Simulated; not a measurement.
Theory: DFT PBE, scalar-relativistic, plane waves, PAW. Settings: cutoff 420 eV, Γ-centred meshes spaced at most about 0.3 Å⁻¹ (2π included), Gaussian smearing. No spin polarisation.

These are static total energies at zero pressure.

Compare these two cells of Y3AlN4, each relaxed at this level.

A.

Space group P4/mmm (No. 123). a = 3.407 Å, b = 3.407 Å, c = 9.365 Å, α = 90.00°, β = 90.00°, γ = 90.00°
| atom | site | symmetry | x | y | z |
| --- | --- | --- | --- | --- | --- |
| Y | 2h | 4mm | 0.5000 | 0.5000 | 0.2336 |
| Y | 1b | 4/mmm | 0.0000 | 0.0000 | 0.5000 |
| Al | 1a | 4/mmm | 0.0000 | 0.0000 | 0.0000 |
| N | 2g | 4mm | 0.0000 | 0.0000 | 0.2255 |
| N | 1d | 4/mmm | 0.5000 | 0.5000 | 0.5000 |
| N | 1c | 4/mmm | 0.5000 | 0.5000 | 0.0000 |

B.

Space group Cmmm (No. 65). a = 6.653 Å, b = 9.675 Å, c = 3.335 Å, α = 90.00°, β = 90.00°, γ = 90.00°
```csv
atom,site,symmetry,x,y,z
Y,4e,..2/m,0.2500,0.2500,0.0000
Y,2d,mmm,0.0000,0.0000,0.5000
Al,2c,mmm,0.5000,0.0000,0.5000
N,4g,2mm,0.7244,0.0000,0.0000
N,4j,m2m,0.5000,0.7463,0.5000
```

Task: Which form is favoured at zero pressure, and by what margin per atom?

Result: They are level within the accuracy (1 meV/atom apart, with A the lower in these runs). A has Y and Al ordered on rock salt sites, space group P4/mmm (No. 123), 13.6 Å³/atom and a gap of 0.28 eV on its mesh; B has Y and Al ordered on rock salt sites, space group Cmmm (No. 65), 13.4 Å³/atom and a gap of 0.47 eV. Counting N atoms around Al and Y (those within 1.25 times the shortest such distance or 1.15 times the sum of covalent radii; a plus sign parts nearer from farther groups; a slash parts the counts of unlike sites), A has Y 1+5/6, Al 2+4 and B has Y 6, Al 4+2. Both come from invented guesses. The lowest form computed isn't among them: it has Y and Al ordered on rock salt sites, space group Fmm2 (No. 42), 13.9 Å³/atom and lies 44 meV/atom below the best shown.

Kohn–Sham gaps at this level usually fall short of measured ones. Cells relaxed within their symmetry can be saddle points. Some types were kept out of the candidates beforehand, so the set may lack a known form.
